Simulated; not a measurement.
**How settings move the G0W0 gap of AlP (wurtzite)**

AlP built on the wurtzite prototype, relaxed with r2SCAN; one-shot G0W0 without spin-orbit coupling. Note: simulated data, non-magnetic, for a generated structure that need not be the stable one.

```cif
data_structure
_symmetry_space_group_name_H-M 'P6_3mc'
_symmetry_Int_Tables_number 186
_cell_length_a 3.8666
_cell_length_b 3.8666
_cell_length_c 6.3521
_cell_angle_alpha 90.000
_cell_angle_beta 90.000
_cell_angle_gamma 120.000
_cell_volume 82.24
loop_
_atom_site_label
_atom_site_type_symbol
_atom_site_symmetry_multiplicity
_atom_site_Wyckoff_symbol
_atom_site_fract_x
_atom_site_fract_y
_atom_site_fract_z
_atom_site_occupancy
Al1 Al 2 b 0.33333 0.66667 0.00016 1
P1 P 2 b 0.33333 0.66667 0.37484 1
```

Gaps are read over the mesh points alone. G0W0 here is at a finite number of bands, screening cutoff and k mesh, not at the basis limit.

| start | potentials | frequency model | mesh | empty bands | screening cutoff (eV) | Kohn-Sham gap (eV) | G0W0 gap (eV) | rough cost |
| --- | --- | --- | --- | --- | --- | --- | --- | --- |
| PBE | PAW | contour deformation | 6×6×2 | 133 | 80 | 1.95 | 2.62 | 40 core-seconds |
| PBE | PAW | contour deformation | 6×6×2 | 309 | 140 | 1.95 | 2.75 | 3 core-minutes |
| PBE | PAW | contour deformation | 6×6×2 | 568 | 210 | 1.95 | 2.80 | 20 core-minutes |
| HSE06 | PAW | contour deformation | 6×6×2 | 309 | 140 | 2.67 | 3.09 | 6 core-minutes |
| LDA | PAW | contour deformation | 6×6×2 | 309 | 140 | 1.81 | 2.69 | 4 core-minutes |
| r2SCAN | PAW | contour deformation | 6×6×2 | 309 | 140 | 2.30 | 2.95 | 5 core-minutes |
| PBE | PAW | Godby-Needs pole | 6×6×2 | 309 | 140 | 1.95 | 2.71 | 5 core-minutes |
| PBE | PAW | contour deformation | 6×6×4 | 133 | 80 | 1.95 | 2.62 | 2.1 core-minutes |
| PBE | norm-conserving | contour deformation | 6×6×2 | 309 | 140 | 1.95 | 2.75 | 5 core-minutes |

The quasiparticle gap on this mesh is 2.80 eV (Γ to M), against 1.95 eV from PBE: +0.85 eV. Renormalisation factors Z lie between 0.73 and 0.79.

Raising bands and cutoff together moves the gap by +0.13 eV (80 to 140 eV), then +0.05 eV (140 to 210 eV); the last step is still large, so the basis limit isn't reached. Starting from HSE06 (2.67 eV against PBE's 1.95 eV) gives 3.09 eV, +0.34 eV from G0W0@PBE at the same screening cutoff. Starting from LDA (1.81 eV against PBE's 1.95 eV) gives 2.69 eV, -0.06 eV from G0W0@PBE at the same screening cutoff. Starting from r2SCAN (2.30 eV against PBE's 1.95 eV) gives 2.95 eV, +0.20 eV from G0W0@PBE at the same screening cutoff. The Godby-Needs plasmon pole differs from contour deformation by -0.04 eV. A 6×6×4 mesh in place of 6×6×2 changes the opening over PBE by 0.00 eV (the gap on the mesh by 0.00 eV). Norm-conserving potentials (wave cutoff 599 eV against 420 eV) shift the quasiparticle gap by 0.00 eV and the PBE gap by 0.00 eV. r2SCAN runs take a wave cutoff of 500 eV.

Hardware used for the timed runs behind this: 2 threads of Intel Xeon Platinum 8488C (Sapphire Rapids). The hosts were shared with other jobs. The program was a development build.
